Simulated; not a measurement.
Computed with an electronic-structure code, DFT PBE, scalar-relativistic, plane waves, PAW. All cells share a 420 eV cutoff and Γ-centred k meshes spaced at most about 0.3 Å⁻¹ (2π included). No spin polarisation in the final relaxations.

All energies are static (0 K, no zero-point motion).

Compare these two cells of ZnCdS2, each relaxed at this level.

A.

```xyz
8
Lattice="3.2142 -3.1892 0.0000 3.2142 3.1892 0.0000 -0.0302 0.0000 8.8942" Properties=species:S:1:pos:R:3 pbc="T T T"
Zn    2.7673   -0.4292    8.8342
Zn    2.7824    0.4292    4.3871
Cd    5.9543   -0.4310    6.7497
Cd    5.9694    0.4310    2.3026
S     0.5523   -0.4172    4.4168
S     0.5372    0.4172    8.8639
S     3.4937    0.1792    6.6817
S     3.5088   -0.1792    2.2346
```

B.

```xyz
4
Lattice="3.7404 0.0000 0.0000 -1.8702 3.2393 0.0000 0.0000 0.0000 6.2365" Properties=species:S:1:pos:R:3 pbc="T T T"
Zn    0.0000    0.0000    3.1182
Cd    0.0000    0.0000    0.0000
S     0.0000    2.1595    1.6959
S     1.8702    1.0798    4.5406
```

Question: Which form is favoured at zero pressure, and by what margin per atom?

Answer: A is lower, by 73 meV/atom. A has space group Cc (No. 9), 22.8 Å³/atom and a gap of 1.11 eV on its mesh; B has Zn and Cd ordered on nickel arsenide sites, space group P-3m1 (No. 164), 18.9 Å³/atom and a gap of 0.73 eV. Counting S atoms around Cd and Zn (those within 1.25 times the shortest such distance or 1.15 times the sum of covalent radii), A has Zn 4, Cd 4 and B has Zn 6, Cd 6. The lower one is the more open, so pressure narrows the difference. In A, around Zn lie 4 S at 2.35–2.54 Å; Cd has 4 S at 2.49–2.69 Å; around S on its first site lie 1 Zn at 2.39 Å, 2 Cd at 2.49–2.55 Å and 1 Zn at 2.54 Å; 1 more site not described. In B, Zn is surrounded by 6 S at 2.59 Å and 2 Cd at 3.12 Å; around Cd lie 6 S at 2.75 Å and 2 Zn at 3.12 Å; around S lie 3 Zn at 2.59 Å and 3 Cd at 2.75 Å. Both come from invented guesses. A third cell relaxed alike, in P-4m2, lies 183 meV/atom below the lower of the two.

Kohn–Sham gaps at this level usually fall short of measured ones. Cells relaxed within their symmetry can be saddle points.

Cost: 3 of the runs behind this (PBE cell relaxation; inputs of 4 to 8 atoms) took 34 s to 2 min of wall time each, on one thread of Intel Xeon Platinum 8488C (Sapphire Rapids). Launch command: `dft run input.yaml --threads 1 --pin off --max-ram 2560MiB --backend cpu --events-out ev --progress --plain --runs-dir out`. The hosts were shared with other jobs. The program was a development build.
